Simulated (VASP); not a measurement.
# Ti₁₆O₃₁: training a force field on the fly along a reaction coordinate

Ti₁₆O₃₁, defect, 47 atoms in the cell. PBE, machine-learned force field trained on the fly; PAW potentials Ti, O (PBE set).

## Input

INCAR.step1:
```
PREC     = Normal         # precision mode
ENCUT    = 450            # plane-wave cutoff, eV
EDIFF    = 1E-5           # SCF threshold, eV
LREAL    = Auto         
ALGO     = Fast           # electronic algorithm
NELMIN   = 4            
NELM     = 100            # most SCF steps
ISYM     = 0            
ISMEAR   = 0              # smearing method
SIGMA    = 0.05           # smearing width, eV
LWAVE    = F              # write WAVECAR
LCHARG   = F              # write CHGCAR
NELECT   = 248.0        
IBRION   = 0              # ionic algorithm
ISIF     = 2              # what is computed and relaxed
TEBEG    = 300          
POTIM    = 2.0            # step
RANDOM_SEED= 691751 0 0   
MDALGO   = 1            
ANDERSEN_PROB= 0.1          
NSW      = 80             # ionic steps
INCREM   = 0.0          
ML_LMLFF = T            
ML_MODE  = train        
ML_CTIFOR= 1E-6         
ML_ICRITERIA= 0            
ML_NMDINT= 1             
```

INCAR.step2, as INCAR.step1 but for:
```
- TEBEG = 300
- RANDOM_SEED = 691751 0 0
- NSW = 80
- INCREM = 0.0
- ML_CTIFOR = 1E-6
- ML_ICRITERIA = 0
- ML_NMDINT = 1
+ TEBEG = 390
+ RANDOM_SEED = 847537 0 0
+ NSW = 1500
+ INCREM = 0.0019727156
+ ML_CTIFOR = 0.02
```

INCAR.step3, as INCAR.step2 but for:
```
- RANDOM_SEED = 847537 0 0
- INCREM = 0.0019727156
+ RANDOM_SEED = 222978 0 0
+ INCREM = -0.0019727156
```

INCAR.step4:
```
PREC     = Normal         # precision mode
ENCUT    = 450            # plane-wave cutoff, eV
EDIFF    = 1E-5           # SCF threshold, eV
LREAL    = Auto         
ALGO     = Fast           # electronic algorithm
NELMIN   = 4            
NELM     = 100            # most SCF steps
ISYM     = 0            
ISMEAR   = 0              # smearing method
SIGMA    = 0.05           # smearing width, eV
LWAVE    = F              # write WAVECAR
LCHARG   = F              # write CHGCAR
NELECT   = 248.0        
ML_LMLFF = T            
ML_MODE  = refit         
```

INCAR.step5:
```
PREC     = Normal         # precision mode
ENCUT    = 450            # plane-wave cutoff, eV
ISYM     = 0            
ISMEAR   = 0              # smearing method
SIGMA    = 0.05           # smearing width, eV
LWAVE    = F              # write WAVECAR
LCHARG   = F              # write CHGCAR
ML_LMLFF = T            
ML_MODE  = run          
NWRITE   = 0            
IBRION   = 0              # ionic algorithm
ISIF     = 2              # what is computed and relaxed
TEBEG    = 300          
POTIM    = 2.0            # step
RANDOM_SEED= 240507 0 0   
MDALGO   = 1            
ANDERSEN_PROB= 0.04         
NSW      = 3600           # ionic steps
ML_OUTBLOCK= 10           
LBLUEOUT = T            
INCREM   = 0.00082196485 
```

INCAR.step6:
```
PREC     = Normal         # precision mode
ENCUT    = 450            # plane-wave cutoff, eV
ISYM     = 0            
ISMEAR   = 0              # smearing method
SIGMA    = 0.05           # smearing width, eV
LWAVE    = F              # write WAVECAR
LCHARG   = F              # write CHGCAR
ML_LMLFF = T            
ML_MODE  = run          
NWRITE   = 2            
IBRION   = -1             # ionic algorithm
NSW      = 0              # ionic steps
```

INCAR.step7:
```
PREC     = Normal         # precision mode
ENCUT    = 450            # plane-wave cutoff, eV
EDIFF    = 1E-5           # SCF threshold, eV
LREAL    = Auto         
ALGO     = Fast           # electronic algorithm
NELMIN   = 4            
NELM     = 100            # most SCF steps
ISYM     = 0            
ISMEAR   = 0              # smearing method
SIGMA    = 0.05           # smearing width, eV
LWAVE    = F              # write WAVECAR
LCHARG   = F              # write CHGCAR
NELECT   = 248.0         
```

KPOINTS.step1:
```
k-points
0
Gamma
  1 1 1
```

KPOINTS.step8:
```
k-points
0
Gamma
  2 2 2
```

ICONST:
```
X 3 0
Z 3 0
X 13 0
Z 13 0
X 26 0
Z 26 0
X 30 0
Z 30 0
X 31 0
Z 31 0
X 36 0
Z 36 0
X 37 0
Z 37 0
S 0.96788199 1.01691894 0.96788199 1.01691894 -5.80729196 -6.10151365 0.96788199 1.01691894 0.96788199 1.01691894 0.96788199 1.01691894 0.96788199 1.01691894 0
```

POSCAR.step1:
```
Ti16O31
1.0
    7.5684000000      0.0000000000      0.0000000000
    0.0000000000      7.5684000000      0.0000000000
    0.0000000000      0.0000000000      9.5146000000
Ti O
16 31
Selective dynamics
Direct
    0.1250000000      0.5000000000      0.3750000000  T T T
    0.1250000000      0.0000000000      0.3750000000  T T T
    0.6250000000      0.5000000000      0.3750000000  T T T
    0.6250000000      0.0000000000      0.3750000000  T T T
    0.1250000000      0.2500000000      0.1250000000  T T T
    0.1250000000      0.7500000000      0.1250000000  T T T
    0.6250000000      0.2500000000      0.1250000000  T T T
    0.6250000000      0.7500000000      0.1250000000  T T T
    0.3750000000      0.2500000000      0.8750000000  T T T
    0.3750000000      0.7500000000      0.8750000000  T T T
    0.8750000000      0.2500000000      0.8750000000  T T T
    0.8750000000      0.7500000000      0.8750000000  T T T
    0.3750000000      0.5000000000      0.6250000000  T T T
    0.3750000000      0.0000000000      0.6250000000  T T T
    0.8750000000      0.5000000000      0.6250000000  T T T
    0.8750000000      0.0000000000      0.6250000000  T T T
    0.3750000000      0.0000000000      0.4169000000  T T T
    0.8750000000      0.5000000000      0.4169000000  T T T
    0.8750000000      0.0000000000      0.4169000000  T T T
    0.1250000000      0.5000000000      0.1669000000  T T T
    0.1250000000      0.0000000000      0.1669000000  F F F
    0.6250000000      0.5000000000      0.1669000000  T T T
    0.6250000000      0.0000000000      0.1669000000  T T T
    0.1250000000      0.5000000000      0.5831000000  T T T
    0.1250000000      0.0000000000      0.5831000000  T T T
    0.6500000000      0.5000000000      0.5997200000  T T T
    0.6250000000      0.0000000000      0.5831000000  T T T
    0.1250000000      0.2500000000      0.3331000000  T T T
    0.1250000000      0.7500000000      0.3331000000  T T T
    0.6250000000      0.2500000000      0.3331000000  T T T
    0.6250000000      0.7500000000      0.3331000000  T T T
    0.1250000000      0.2500000000      0.9169000000  T T T
    0.1250000000      0.7500000000      0.9169000000  T T T
    0.6250000000      0.2500000000      0.9169000000  T T T
    0.6250000000      0.7500000000      0.9169000000  T T T
    0.3750000000      0.2500000000      0.6669000000  T T T
    0.3750000000      0.7500000000      0.6669000000  T T T
    0.8750000000      0.2500000000      0.6669000000  T T T
    0.8750000000      0.7500000000      0.6669000000  T T T
    0.3750000000      0.2500000000      0.0831000000  T T T
    0.3750000000      0.7500000000      0.0831000000  T T T
    0.8750000000      0.2500000000      0.0831000000  T T T
    0.8750000000      0.7500000000      0.0831000000  T T T
    0.3750000000      0.5000000000      0.8331000000  T T T
    0.3750000000      0.0000000000      0.8331000000  T T T
    0.8750000000      0.5000000000      0.8331000000  T T T
    0.8750000000      0.0000000000      0.8331000000  T T T
```

POSCAR.step6:
```
Ti16O31
   1.00000000000000
     7.5683999999999996    0.0000000000000000    0.0000000000000000
     0.0000000000000000    7.5683999999999996    0.0000000000000000
     0.0000000000000000    0.0000000000000000    9.5145999999999997
  Ti              O
    16    31
Selective dynamics
Direct
  0.0813162000    0.4976799500    0.3671722100  T T T
  0.0901289200    0.0098208700    0.3750246300  T T T
  0.6190999100    0.4932590300    0.3658673400  T T T
  0.5911413600    0.0017424600    0.3643845000  T T T
  0.1135705500    0.2478468500    0.1181006500  T T T
  0.1259414100    0.7466662200    0.1311977100  T T T
  0.6081190600    0.2561827700    0.1118880100  T T T
  0.6268091200    0.7617590700    0.1219628500  T T T
  0.3544765300    0.2570078500    0.8609513000  T T T
  0.3599184300    0.7804411200    0.8718499500  T T T
  0.8661741300    0.2550129800    0.8723518600  T T T
  0.8698722500    0.7598311400    0.8746274200  T T T
  0.3530260700    0.5153406800    0.6367564200  T T T
  0.3583403000    0.0128587700    0.6118911900  T T T
  0.8571509200    0.5168532400    0.6261813100  T T T
  0.8514473000    0.0181439600    0.6144454600  T T T
  0.3376526600    0.9906975500    0.4088900200  T T T
  0.8537474700    0.4622481400    0.4172923400  T T T
  0.8434833600    1.0181341900    0.4075382800  T T T
  0.1082813900    0.4933355500    0.1697087500  T T T
  0.1250000000    0.0000000000    0.1669000000  F F F
  0.6223162300    0.5032007000    0.1664916300  T T T
  0.6143239800    0.0049800200    0.1755415200  T T T
  0.1125517100    0.5321413800    0.5673611400  T T T
  0.0998969800   -0.0024721000    0.5826993600  T T T
  0.5952777000    0.5249143100    0.5719381000  T T T
  0.6031585400   -0.0051416800    0.5744879000  T T T
  0.1441880500    0.2571469900    0.3287601400  T T T
  0.1197369500    0.7493942500    0.3386557800  T T T
  0.5545144500    0.2578802500    0.3246162200  T T T
  0.5827426400    0.7505472400    0.3362494600  T T T
  0.1132761500    0.2700782300    0.9098331900  T T T
  0.1166753100    0.7846919000    0.9292638500  T T T
  0.6043088600    0.2869777700    0.9073386100  T T T
  0.6197816400    0.7822028300    0.9182397100  T T T
  0.3182935600    0.2623160900    0.6532794500  T T T
  0.3219629900    0.7659289200    0.6778672800  T T T
  0.8305077700    0.2649107200    0.6586120000  T T T
  0.8193239600    0.7588429400    0.6670307600  T T T
  0.3646417400    0.2163653400    0.0640062800  T T T
  0.3679990300    0.7346124400    0.0763681400  T T T
  0.8495525400    0.2175337500    0.0734799200  T T T
  0.8739218900    0.7253222300    0.0895253400  T T T
  0.3820137200    0.5167005600    0.8199034800  T T T
  0.3966596100    0.0205751700    0.8194645800  T T T
  0.8929509900    0.5120112000    0.8252471500  T T T
  0.8818383800    0.0029326000    0.8223553500  T T T
```

POSCAR.step9:
```
Ti16O31
   1.00000000000000
     7.5683999999999996    0.0000000000000000    0.0000000000000000
     0.0000000000000000    7.5683999999999996    0.0000000000000000
     0.0000000000000000    0.0000000000000000    9.5145999999999997
  Ti              O
    16    31
Selective dynamics
Direct
  0.1003055800    0.4858669400    0.3583609500  T T T
  0.1285663500   -0.0064665900    0.3677426500  T T T
  0.6360156700    0.4873859700    0.3354404300  T T T
  0.6319239400   -0.0089630000    0.3622060900  T T T
  0.1467084400    0.2398129900    0.1141887500  T T T
  0.1624238200    0.7455855700    0.1291307400  T T T
  0.6534515000    0.2485114900    0.1006484600  T T T
  0.6742511200    0.7588835000    0.1039246800  T T T
  0.4115862200    0.2206927800    0.8684796400  T T T
  0.4058491000    0.7289528900    0.8650082900  T T T
  0.9063233600    0.2267294000    0.8635496200  T T T
  0.9112029300    0.7352524000    0.8625633900  T T T
  0.3535707200    0.4596303500    0.6456583000  T T T
  0.3865777300   -0.0449930900    0.6116225100  T T T
  0.8919070600    0.4795703800    0.6213741400  T T T
  0.8799126700   -0.0230701700    0.6041188000  T T T
  0.3790272100    1.0171093900    0.4138939500  T T T
  0.8641423600    0.4874858000    0.4072085500  T T T
  0.8824075200    1.0338890700    0.4082388900  T T T
  0.1359728300    0.4982501800    0.1598209400  T T T
  0.1250000000    0.0000000000    0.1669000000  F F F
  0.6512460800    0.4991735900    0.1348895600  T T T
  0.6672727100    0.0086776400    0.1474481000  T T T
  0.1301115200    0.4563392100    0.5591225200  T T T
  0.1281278600   -0.0440920600    0.5653240700  T T T
  0.4860503500    0.4930880000    0.4949701500  T T T
  0.6329848200   -0.0581487100    0.5588956400  T T T
  0.1600441000    0.2516862800    0.3214366600  T T T
  0.1618769300    0.7353657200    0.3370065100  T T T
  0.6132971500    0.2421395000    0.3198952300  T T T
  0.6284754400    0.7395361100    0.3084122300  T T T
  0.1614066000    0.2084837600    0.9070554000  T T T
  0.1593482900    0.7004931100    0.9115298500  T T T
  0.6665198800    0.2021830700    0.9157815600  T T T
  0.6639730100    0.7020702200    0.9023534500  T T T
  0.3635656500    0.2028138800    0.6680828200  T T T
  0.3409969700    0.7206030600    0.6747890300  T T T
  0.8435519800    0.2363271600    0.6572301900  T T T
  0.8498240600    0.7174942300    0.6522813600  T T T
  0.4152473500    0.2786615600    0.0734777800  T T T
  0.4020003500    0.7605939600    0.0685799500  T T T
  0.9154819400    0.2937231400    0.0575511100  T T T
  0.9160834100    0.7572937100    0.0698228300  T T T
  0.4572980400    0.4595322500    0.8216639100  T T T
  0.4323307200   -0.0311762300    0.8202659300  T T T
  0.9222236400    0.4889982200    0.8159211000  T T T
  0.9190080200   -0.0207953700    0.8210753100  T T T
```

Commands (each step's output is kept before the next begins):
```
cat potpaw_PBE.64/Ti/POTCAR potpaw_PBE.64/O/POTCAR > POTCAR
cp INCAR.step1 INCAR
cp KPOINTS.step1 KPOINTS
cp POSCAR.step1 POSCAR
mpirun -np 8 vasp_gam > vasp.out
cp ML_ABN ../ML_AB
cp CONTCAR POSCAR
cp ../ML_AB ML_AB
cp INCAR.step2 INCAR
mpirun -np 8 vasp_gam > vasp.out
cp ML_ABN ../ML_AB
cp CONTCAR POSCAR
cp ../ML_AB ML_AB
cp INCAR.step3 INCAR
mpirun -np 8 vasp_gam > vasp.out
cp ML_ABN ../ML_AB
cp ML_FFN ../ML_FF.bayes
cp CONTCAR POSCAR
cp ../ML_AB ML_AB
cp INCAR.step4 INCAR
mpirun -np 8 vasp_gam > vasp.out
cp ML_FFN ../ML_FF
cp ../ML_FF ML_FF
cp INCAR.step5 INCAR
mpirun -np 8 vasp_gam > vasp.out
cp XDATCAR ../XDATCAR.path
# POSCAR: frame 29 of ../XDATCAR.path
cp INCAR.step6 INCAR
cp POSCAR.step6 POSCAR
mpirun -np 8 vasp_gam > vasp.out
rm ML_AB
# POSCAR: frame 29 of ../XDATCAR.path
cp INCAR.step7 INCAR
mpirun -np 8 vasp_gam > vasp.out
# POSCAR: frame 29 of ../XDATCAR.path
cp KPOINTS.step8 KPOINTS
mpirun -np 8 vasp_std > vasp.out
# POSCAR: frame 180 of ../XDATCAR.path
cp INCAR.step6 INCAR
cp KPOINTS.step1 KPOINTS
cp POSCAR.step9 POSCAR
mpirun -np 8 vasp_gam > vasp.out
# POSCAR: frame 180 of ../XDATCAR.path
cp INCAR.step7 INCAR
mpirun -np 8 vasp_gam > vasp.out
# POSCAR: frame 180 of ../XDATCAR.path
cp KPOINTS.step8 KPOINTS
mpirun -np 8 vasp_std > vasp.out
```

## Result

- Force error of the fit (eV/Å): 0.070
- Energy error of the fit (eV/atom): 0.0008

The training runs are MD at 300 to 390 K, 6.2 ps in all.

Reaction coordinate: O hopping into a neighbouring vacancy.

Between a frame near the start and one halfway, the force field gives 0.867 eV and DFT 0.845 eV (0.621 eV on a denser k mesh).

ICONST:
```
X 3 0
Z 3 0
X 13 0
Z 13 0
X 26 0
Z 26 0
X 30 0
Z 30 0
X 31 0
Z 31 0
X 36 0
Z 36 0
X 37 0
Z 37 0
S 0.96788199 1.01691894 0.96788199 1.01691894 -5.80729196 -6.10151365 0.96788199 1.01691894 0.96788199 1.01691894 0.96788199 1.01691894 0.96788199 1.01691894 0
```

ML_LOGFILE.step1:
```
# STATUS This line describes the overall status of each step.
# STATUS
# STATUS nstep ..... MD time step or input structure counter
# STATUS state ..... One-word description of step action
# STATUS             - "accurate"  (1) : Errors are low, force field is used
# STATUS             - "threshold" (2) : Errors exceeded threshold, structure is sampled from ab initio
# STATUS             - "learning"  (3) : Stored configurations are used for training force field
# STATUS             - "critical"  (4) : Errors are high, ab initio sampling and learning is enforced
# STATUS             - "predict"   (5) : Force field is used in prediction mode only, no error checking
# STATUS             - "predfast"  (6) : Prediction mode only, no error checking, no error estimates
# STATUS             - "interval"  (7) : Errors exceeded threshold, but too close to last sampling (ML_NMDINT)
# STATUS is ........ Integer representation of above one-word description (integer in parenthesis)
# STATUS doabin .... Perform ab initio calculation (T/F)
# STATUS iff ....... Force field available (T/F, False after startup hints to possible convergence problems)
[... 34 lines left out ...]
BEEF                   77   4.06634714E-06   3.02143336E-02   1.31830981E-02   1.00000000E-06   4.79604501E-01   2.96208808E-01
BEEF                   78   4.02379504E-06   3.06889822E-02   1.31778983E-02   1.00000000E-06   4.81668957E-01   2.96937571E-01
BEEF                   79   4.09605738E-06   3.17921298E-02   1.34038996E-02   1.00000000E-06   4.93595599E-01   3.04061117E-01
BEEF                   80   4.10471422E-06   3.15889905E-02   1.33227827E-02   1.00000000E-06   4.96453868E-01   3.05354143E-01
ERR                    77   5.44034924E-04   7.76092904E-02   9.32194956E-01
ERR                    78   5.68437063E-04   7.71792174E-02   9.80397346E-01
ERR                    79   6.01740283E-04   7.78573171E-02   9.33292031E-01
ERR                    80   7.08109894E-04   7.79975314E-02   9.19778268E-01
```

ML_LOGFILE.step2:
```
# STATUS This line describes the overall status of each step.
# STATUS
# STATUS nstep ..... MD time step or input structure counter
# STATUS state ..... One-word description of step action
# STATUS             - "accurate"  (1) : Errors are low, force field is used
# STATUS             - "threshold" (2) : Errors exceeded threshold, structure is sampled from ab initio
# STATUS             - "learning"  (3) : Stored configurations are used for training force field
# STATUS             - "critical"  (4) : Errors are high, ab initio sampling and learning is enforced
# STATUS             - "predict"   (5) : Force field is used in prediction mode only, no error checking
# STATUS             - "predfast"  (6) : Prediction mode only, no error checking, no error estimates
# STATUS             - "interval"  (7) : Errors exceeded threshold, but too close to last sampling (ML_NMDINT)
# STATUS is ........ Integer representation of above one-word description (integer in parenthesis)
# STATUS doabin .... Perform ab initio calculation (T/F)
# STATUS iff ....... Force field available (T/F, False after startup hints to possible convergence problems)
[... 34 lines left out ...]
BEEF                 1497   4.71554661E-06   4.04252652E-02   1.41567769E-02   4.91064868E-02   6.89447034E-01   4.76359533E-01
BEEF                 1498   4.70531520E-06   4.00365893E-02   1.40878838E-02   4.91064868E-02   6.85296320E-01   4.74971209E-01
BEEF                 1499   4.68014610E-06   3.93394347E-02   1.39916067E-02   4.91064868E-02   6.76046850E-01   4.70686120E-01
BEEF                 1500   4.64954158E-06   3.83510323E-02   1.38544049E-02   4.91064868E-02   6.62424509E-01   4.64146947E-01
ERR                   766   1.00970419E-03   8.10820418E-02   1.48324341E+00
ERR                   864   1.02791027E-03   8.20451472E-02   1.48671183E+00
ERR                   971   1.02815657E-03   8.25055762E-02   1.49757347E+00
ERR                  1208   1.11011304E-03   8.34966870E-02   1.50364304E+00
```

ML_LOGFILE.step3:
```
# STATUS This line describes the overall status of each step.
# STATUS
# STATUS nstep ..... MD time step or input structure counter
# STATUS state ..... One-word description of step action
# STATUS             - "accurate"  (1) : Errors are low, force field is used
# STATUS             - "threshold" (2) : Errors exceeded threshold, structure is sampled from ab initio
# STATUS             - "learning"  (3) : Stored configurations are used for training force field
# STATUS             - "critical"  (4) : Errors are high, ab initio sampling and learning is enforced
# STATUS             - "predict"   (5) : Force field is used in prediction mode only, no error checking
# STATUS             - "predfast"  (6) : Prediction mode only, no error checking, no error estimates
# STATUS             - "interval"  (7) : Errors exceeded threshold, but too close to last sampling (ML_NMDINT)
# STATUS is ........ Integer representation of above one-word description (integer in parenthesis)
# STATUS doabin .... Perform ab initio calculation (T/F)
# STATUS iff ....... Force field available (T/F, False after startup hints to possible convergence problems)
[... 34 lines left out ...]
BEEF                 1497   3.64263683E-06   2.60413741E-02   1.07497895E-02   3.81118566E-02   4.87683305E-01   3.48195566E-01
BEEF                 1498   3.68416125E-06   2.65564466E-02   1.08810671E-02   3.81118566E-02   5.02707366E-01   3.58152689E-01
BEEF                 1499   3.74947031E-06   2.70623772E-02   1.10457959E-02   3.81118566E-02   5.16995046E-01   3.69277415E-01
BEEF                 1500   3.77625192E-06   2.73368456E-02   1.11789233E-02   3.71150550E-02   5.27060748E-01   3.77408186E-01
ERR                   846   1.20103398E-03   8.80958931E-02   1.62114067E+00
ERR                   920   1.18488050E-03   8.82458482E-02   1.62584420E+00
ERR                   976   1.19212950E-03   8.81188459E-02   1.63012649E+00
ERR                  1500   1.18788526E-03   8.81347768E-02   1.62501574E+00
```

ML_LOGFILE.step4:
```
# STATUS This line describes the overall status of each step.
# STATUS
# STATUS nstep ..... MD time step or input structure counter
# STATUS state ..... One-word description of step action
# STATUS             - "accurate"  (1) : Errors are low, force field is used
# STATUS             - "threshold" (2) : Errors exceeded threshold, structure is sampled from ab initio
# STATUS             - "learning"  (3) : Stored configurations are used for training force field
# STATUS             - "critical"  (4) : Errors are high, ab initio sampling and learning is enforced
# STATUS             - "predict"   (5) : Force field is used in prediction mode only, no error checking
# STATUS             - "predfast"  (6) : Prediction mode only, no error checking, no error estimates
# STATUS             - "interval"  (7) : Errors exceeded threshold, but too close to last sampling (ML_NMDINT)
# STATUS is ........ Integer representation of above one-word description (integer in parenthesis)
# STATUS doabin .... Perform ab initio calculation (T/F)
# STATUS iff ....... Force field available (T/F, False after startup hints to possible convergence problems)
[... 19 lines left out ...]
# BEEF bee_max_stress ... Bayesian error estimate of stresses (max) (kB)
# BEEF bee_ave_stress ... Bayesian error estimate of stresses (average) (kB)
# BEEF              nstep       bee_energy    bee_max_force    bee_ave_force        threshold   bee_max_stress   bee_ave_stress
# BEEF                  2                3                4                5                6                7                8
# SPRSC This line shows the results of sparsification regarding the number
# SPRSC of reference structures and local reference configurations.
# SPRSC
STATUS                  0  learning  3      T      F         0         0
STATUS                  1  accurate  1      F      T         1         1
SPRSC                   0       256       256 Ti       433       433 O        842       842
ERR                     0   8.34221081E-04   6.96946063E-02   1.25316470E+00
```

Limits: the supercell is small and its DFT mesh coarse.

VASP 6.6.1 took 6338 s on 8 cores (AMD EPYC 7R43 (Zen 3)), a shared host.
